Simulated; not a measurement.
Cu Kα1 powder pattern (kinematic, no thermal factors).
2θ (°) (relative intensity): 33.02 (40), 35.25 (100), 49.07 (78), 63.26 (18), 69.28 (4), 73.23 (22), 74.53 (10), 80.18 (17), 83.97 (15)

The pattern is computed from a structure relaxed with DFT PBE, scalar-relativistic, plane waves, PAW. No spin polarisation. Its elements are Li.

**Question.** Give the structure.

**Answer.** Li.
Space group P6/mmm (No. 191). a = 2.938 Å, b = 2.938 Å, c = 2.710 Å, α = 90.00°, β = 90.00°, γ = 120.00°
```tsv
atom	site	symmetry	x	y	z
Li	1a	6/mmm	0.0000	0.0000	0.0000
```

A pattern alone doesn't exclude other cells with like lines; this is the one computed.

Another cell of Li relaxed alike, in P-6m2, lies 44 meV/atom lower, so this cell isn't the stable form at this level.

The cell was reached from a generator's guess, though it ends in a space group that the Crystallography Open Database lists for this formula.

Run times: 3 of the runs behind this (inputs of 3 to 8 atoms) took 22 to 33 s of wall time each, on one thread of Arm Neoverse V2 or Intel Xeon 6975P-C (Granite Rapids). The hosts were shared with other jobs. The program was a development build.
